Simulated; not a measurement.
**Rolling up SnS: bending stiffness from tube energies**

Computed with DFT PBE, scalar-relativistic, plane waves, PAW.

Cutoff 420 eV, Γ-centred meshes of like density (1×1×12 for the 20-atom cell), Gaussian smearing of 0.05 eV, energies at zero smearing and 0 K, each start's symmetry kept, no spin polarisation.

Tubes are rolled from the relaxed SnS monolayer (P3m1, bond 2.61 Å, gap on the mesh 2.32 eV), with Sn inside where it is buckled; atoms and period are relaxed, and energies count from the flat sheet.

The flat sheet has 6.13 Å² an atom. The widest tube, (5,5), ends at a mean diameter of 10.42 Å and 89.7 meV/atom over the sheet.

Task: Take the bending stiffness from it and predict the energy of (6,0) (diameter 7.96 Å).

Result: A thin elastic sheet bent to radius ρ stores D/2ρ² per area, so E = 2DS/d² per atom. The widest tube gives D = E d²/2S = 0.0897 × 10.42² / (2 × 6.13) = 0.80 eV. Then
```json
{"tube": "(5,5)", "d (Å)": "10.42", "2DS/d² (meV/atom)": "89.7", "computed (meV/atom)": "89.7", "gap on mesh (eV)": "1.67"}
{"tube": "(6,0)", "d (Å)": "7.96", "2DS/d² (meV/atom)": "153.8", "computed (meV/atom)": "201.8", "gap on mesh (eV)": "0.86"}
```

The computed energies fall as d^-3.0. With the diameters of the rolled, unrelaxed sheet (10.37, 7.18 Å) the law would give 187.2 meV/atom, so the choice of diameter matters in narrow tubes. The largest miss lies above the law: at such curvature the response needn't stay quadratic (angles close, bonds can rehybridise), and chirality can matter too. The sheet's two faces differ, so the energy also has a term linear in 1/d, which this D absorbs. The flat sheet's gap on its mesh is 2.32 eV.

The gap is read on a mesh, which can miss the band edges, so it can be too wide.

Cost: 2 runs of about 52 core-minutes in all, on Arm Neoverse V1 (shared hosts).